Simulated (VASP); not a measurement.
# Ge: relaxed cell and band gap, by functional

Ge, Fd-3m (no. 227), 2 atoms in the cell.

| Functional | Volume (Å³/atom) | Change from the starting volume (fraction) | Gap, path and mesh (eV) | Time (s) |
|---|---|---|---|---|
| XC = PBE_X PBE_C, XC_C = 1 0 | 28.80 | 0.272 | 0.00 | 239 |
| XC = PBE_X PBE_C, XC_C = 1 0.5 | 26.03 | 0.150 | 0.00 | 195 |
| XC = PBE_X PBE_C, XC_C = 1 1 | 23.93 | 0.057 | 0.00 | 176 |
| XC = PBE_X PBE_C, XC_C = 1 1.5 | 22.16 | -0.021 | 0.24 | 125 |

Limits: rows 1, 2, 3: A zero gap at this level doesn't show that the crystal is a metal.

## Input of the first row

INCAR.step1:
```
  ALGO = Normal
  EDIFF = 1E-7
  EDIFFG = -0.005
  ENCUT = 600
  GGA_COMPAT = F
  IBRION = 2
  ISIF = 3
  ISMEAR = 0
  LASPH = T
  LCHARG = F
  LREAL = F
  LWAVE = F
  NELM = 150
  NSW = 60
  PREC = Accurate
  SIGMA = 0.02
  XC = PBE_X PBE_C
  XC_C = 1 0
```

INCAR.step2, as INCAR.step1 but for:
```
- NSW = 60
+ NSW = 40
```

INCAR.step3, as INCAR.step2 but for:
```
- EDIFFG = -0.005
- IBRION = 2
- ISIF = 3
- NSW = 40
+ ISIF = 2
+ NBANDS = 21
```

KPOINTS:
```
k-points
0
Gamma
  6 6 6
```

KPOINTS_OPT:
```
path GXWKGLUWLK,UX
8
line-mode
reciprocal
 0.0000000000  0.0000000000  0.0000000000  G
 0.5000000000  0.0000000000  0.5000000000  X

 0.5000000000  0.0000000000  0.5000000000  X
 0.5000000000  0.2500000000  0.7500000000  W

 0.5000000000  0.2500000000  0.7500000000  W
 0.3750000000  0.3750000000  0.7500000000  K

 0.3750000000  0.3750000000  0.7500000000  K
 0.0000000000  0.0000000000  0.0000000000  G

 0.0000000000  0.0000000000  0.0000000000  G
 0.5000000000  0.5000000000  0.5000000000  L

 0.5000000000  0.5000000000  0.5000000000  L
 0.6250000000  0.2500000000  0.6250000000  U

 0.6250000000  0.2500000000  0.6250000000  U
 0.5000000000  0.2500000000  0.7500000000  W

 0.5000000000  0.2500000000  0.7500000000  W
 0.5000000000  0.5000000000  0.5000000000  L

 0.5000000000  0.5000000000  0.5000000000  L
 0.3750000000  0.3750000000  0.7500000000  K

 0.6250000000  0.2500000000  0.6250000000  U
 0.5000000000  0.0000000000  0.5000000000  X
```

POSCAR.step1:
```
Ge
1.0
    0.0000000000      2.8289100000      2.8289100000
    2.8289100000      0.0000000000      2.8289100000
    2.8289100000      2.8289100000      0.0000000000
Ge
2
Direct
    0.7500000000      0.7500000000      0.7500000000
    0.5000000000      0.5000000000      0.5000000000
```

Commands (each step's output is kept before the next begins):
```
cat potpaw_PBE.64/Ge_d/POTCAR > POTCAR
cp INCAR.step1 INCAR
cp POSCAR.step1 POSCAR
mpirun -np 1 vasp_std > vasp.out
cp CONTCAR POSCAR
rm WAVECAR CHG
cp INCAR.step2 INCAR
mpirun -np 1 vasp_std > vasp.out
cp CONTCAR POSCAR
rm WAVECAR CHG
cp INCAR.step3 INCAR
mpirun -np 1 vasp_std > vasp.out
```

Changes of the last row against the first:
```
(all steps)
- XC_C = 1 0
+ XC_C = 1 1.5
```

VASP 6.6.1 took 239 s on 1 core (Intel Xeon Platinum 8488C (Sapphire Rapids)), a shared host.
